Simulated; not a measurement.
Computed with DFT PBE, scalar-relativistic, plane waves, PAW. Settings: cutoff 420 eV, Γ-centred meshes spaced at most about 0.3 Å⁻¹, and about 0.25 Å⁻¹ or finer for metals (2π included), Gaussian smearing. No spin polarisation in the final relaxations.

Each of these unrelaxed guesses is relaxed in cell and atoms within its symmetry. A guess keeps its type if space group and coordination stay and the shape of the cell changes little (axis ratios within about 15 %, angles within 6°); the volume may change.

1. Sc2AlAs3

Space group P-4m2 (No. 115). a = 3.747 Å, b = 3.747 Å, c = 8.212 Å, α = 90.00°, β = 90.00°, γ = 90.00°
```csv
atom,site,symmetry,x,y,z
Sc,2g,2mm.,0.0000,0.5000,0.7340
Al,1a,-4m2,0.0000,0.0000,0.0000
As,1b,-4m2,0.5000,0.5000,0.0000
As,2g,2mm.,0.0000,0.5000,0.3820
```

2. Al2BAs3

Space group P6/mmm (No. 191). a = 5.940 Å, b = 5.940 Å, c = 3.299 Å, α = 90.00°, β = 90.00°, γ = 120.00°
```json
{"atom": "Al", "site": "2c", "symmetry": "-6m2", "x": "0.3333", "y": "0.6667", "z": "0.0000"}
{"atom": "B", "site": "1a", "symmetry": "6/mmm", "x": "0.0000", "y": "0.0000", "z": "0.0000"}
{"atom": "As", "site": "3g", "symmetry": "mmm", "x": "0.5000", "y": "0.0000", "z": "0.5000"}
```

3. Si5Te

Space group P-62m (No. 189). a = 5.448 Å, b = 5.448 Å, c = 5.027 Å, α = 90.00°, β = 90.00°, γ = 120.00°
```csv
atom,site,symmetry,x,y,z
Si,2c,-6..,0.6667,0.3333,0.0000
Si,3g,m2m,0.3194,0.0000,0.5000
Te,1a,-62m,0.0000,0.0000,0.0000
```

4. Nb2IN

Space group P3m1 (No. 156). a = 3.945 Å, b = 3.945 Å, c = 7.097 Å, α = 90.00°, β = 90.00°, γ = 120.00°
| atom | site | symmetry | x | y | z |
| --- | --- | --- | --- | --- | --- |
| Nb | 1a | 3m. | 0.0000 | 0.0000 | 0.3964 |
| Nb | 1b | 3m. | 0.3333 | 0.6667 | 0.7674 |
| I | 1a | 3m. | 0.0000 | 0.0000 | 0.0000 |
| N | 1b | 3m. | 0.3333 | 0.6667 | 0.4736 |

Question: Which guesses survive the relaxation?

Answer: Guesses 1, 2 and 4 keep their type.

| guess | kept | start group | end group | V start (Å³/atom) | V end | b/a and c/a, end over start | nearest neighbours start | nearest neighbours end |
| --- | --- | --- | --- | --- | --- | --- | --- | --- |
| 1 | yes | P-4m2 | P-4m2 | 19.2 | 19.3 | 1.00, 0.94 | Al 8, As 5/8, Sc 9 | Al 8, As 5/8, Sc 9 |
| 2 | yes | P6/mmm | P6/mmm | 16.8 | 20.9 | 1.00, 1.12 | Al 6, As 4, B 20 | Al 6, As 4, B 20 |
| 3 | no | P-62m | P-62m | 21.5 | 18.3 | 1.00, 0.60 | Si 12, Te 12 | Si 6, Te 6 |
| 4 | yes | P3m1 | P3m1 | 23.9 | 19.4 | 1.00, 1.11 | I 4, N 4, Nb 1/3 | I 4, N 4, Nb 1/3 |

Neighbours count within 15 % of an atom's shortest distance; end groups are read at 0.02 Å (0.05 Å in metals).

Spin–orbit coupling, which can matter for I and Te, is left out. B stands nearly free of neighbours here, and without spin polarisation the energy of such atoms comes out too high. A magnetic state wasn't ruled out in cells without spin, among them Nb2IN P3m1. Cells relaxed within their symmetry can be saddle points.

In counts of neighbours, a slash parts the counts of unlike sites.

Time and hardware: 4 of the runs behind this (PBE cell relaxation; inputs of 4 to 6 atoms) took 81 s to 3.7 min of wall time each, on one thread of various AMD EPYC and Intel Xeon processors. Launch command: `dft run input.yaml --threads 1 --pin off --max-ram 2560MiB --backend cpu --events-out ev --progress --plain --runs-dir out`. The hosts were shared with other jobs. The program was a development build.
